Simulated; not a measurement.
Theory: DFT PBE, scalar-relativistic, plane waves, PAW. Settings: cutoff 420 eV, Γ-centred meshes spaced at most about 0.3 Å⁻¹, and about 0.25 Å⁻¹ or finer for metals (2π included), Gaussian smearing. No spin polarisation in the final relaxations.

Temperature and zero-point effects are left out.

Two forms of CaIr2 were relaxed alike.

A.

```xyz
3
Lattice="3.6265 0.0000 0.0000 0.0000 3.6265 0.0000 0.0000 0.0000 4.9159" Properties=species:S:1:pos:R:3 pbc="T T T"
Ca    1.8133    1.8133    0.0000
Ir    0.0000    1.8133    2.4580
Ir    1.8133    0.0000    2.4580
```

B.

```xyz
3
Lattice="4.2020 0.0000 0.0000 -2.1010 3.6390 0.0000 0.0000 0.0000 4.3507" Properties=species:S:1:pos:R:3 pbc="T T T"
Ca    0.0000    0.0000    0.0000
Ir    0.0000    2.4260    2.1753
Ir    2.1010    1.2130    2.1753
```

Question: Which would you expect to be lower, and how large is the difference?

Answer: B is lower, by 231 meV/atom. A has space group P4/mmm (No. 123), 21.6 Å³/atom and no gap on its mesh; B has the AlB2 type, space group P6/mmm (No. 191), 22.2 Å³/atom and no gap. Counting all near atoms (those within 1.25 times the shortest distance at each site; a plus sign parts nearer from farther groups), A has Ca 8+4, Ir 4+4 and B has Ca 12, Ir 3. Both come from invented guesses.

Spin–orbit coupling, which can matter for Ir, is left out. Cells relaxed within their symmetry can be saddle points.

Of two of the runs behind this (PBE cell relaxation; inputs of 3 atoms), the shorter needed 38 s of wall time and the longer 54 s, on one thread of Arm Neoverse V2. Launch command: `dft run input.yaml --threads 1 --pin off --max-ram 2560MiB --backend cpu --events-out ev --progress --plain --runs-dir out`. The hosts were shared, and the program was a development build.
